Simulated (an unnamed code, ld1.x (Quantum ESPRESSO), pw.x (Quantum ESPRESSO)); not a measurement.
## Equation-of-state test of one PAW potential (palladium)

```
Element                 : palladium
Generator               : ld1.x (Quantum ESPRESSO) 7.5
Type                    : PAW
Functional              : PBE
Relativity              : scalar-relativistic
Frozen core             : [Kr]
Valence charge          : 10
Reference configuration : 4d9 5s0 5p0 (charge +1)
Partial waves           : 5s (bound, empty): rcut 1.45, rcutus 2.05 bohr; 5s channel at 4.3 Ry: rcut 1.45, rcutus 2.05 bohr; 5p (bound, empty): rcut 2.75, rcutus 3.30 bohr; 5p channel at 1.6 Ry: rcut 2.75, rcutus 3.30 bohr; 4d (bound): rcut 1.60, rcutus 1.80 bohr; 4d channel at 4 Ry: rcut 1.60, rcutus 1.80 bohr
Local potential         : all-electron potential smoothed inside 2.95 bohr (lloc = -2)
Core correction         : Bessel-smoothed model core inside 1.35 bohr
Augmentation charge     : PSQ, inside the norm-conserving radii
```

Crystal test: fcc Pd in pw.x 7.5, no spin, 14³ k-points, Fermi–Dirac smearing 0.01 Ry, cutoffs 70/560 Ry. The reference is all-electron LAPW (unnamed code) with the same functional, mesh and smearing; V0 and B0 come from Birch–Murnaghan fits to the pressures at five volumes. Errors are pseudo minus all-electron; Δ is the rms difference of the E(V) curves that follow from these fits, minima aligned, over ±6 % about the mean V0. Mesh and smearing are coarse, so the numbers serve the comparison and aren't converged zero-temperature values; the lattice is a test structure that the element need not adopt.

| V (Å³/atom) | P all-electron (GPa) | P pseudo (GPa) |
| --- | --- | --- |
| 14.653 | 9.14 | 23.28 |
| 15.038 | 3.94 | 16.41 |
| 15.424 | -0.49 | 10.51 |
| 15.810 | -4.24 | 5.51 |
| 16.195 | -7.42 | 1.24 |

All-electron: a0 = 3.948 Å (V0 = 15.38 Å³/atom), B0 = 165.5 GPa.

Pseudopotential: mean pressure error (GPa): +11.20. The pressure does not cross zero within the volumes sampled, so no fit is given. The largest radius (3.30 bohr) exceeds half the bond length (2.64 bohr), so the spheres overlap, which is one possible source of error among others. This is a poor potential for the solid. Atomic configuration tests: 2 of 7 tests not solved or not reliable. The logarithmic derivative shows an extra or strongly shifted pseudo pole above the reference energy (s near 0.68 Ry).

Q: At the middle volume, how do free energy and pressure move when the wave cutoff is lowered (ecutrho held at 560 Ry)?

A:

| cutoff (Ry) | shift of F (meV/atom) | shift of P (GPa) |
| --- | --- | --- |
| 32 | +115.6 | -5.98 |
| 42 | +59.6 | -1.49 |
| 56 | +3.2 | -0.14 |

The run at the middle volume (104 k-points, 9 iterations) took about 20 s on one core of a shared host (Neoverse-V2, 32 threads, 247 GiB, load 18).
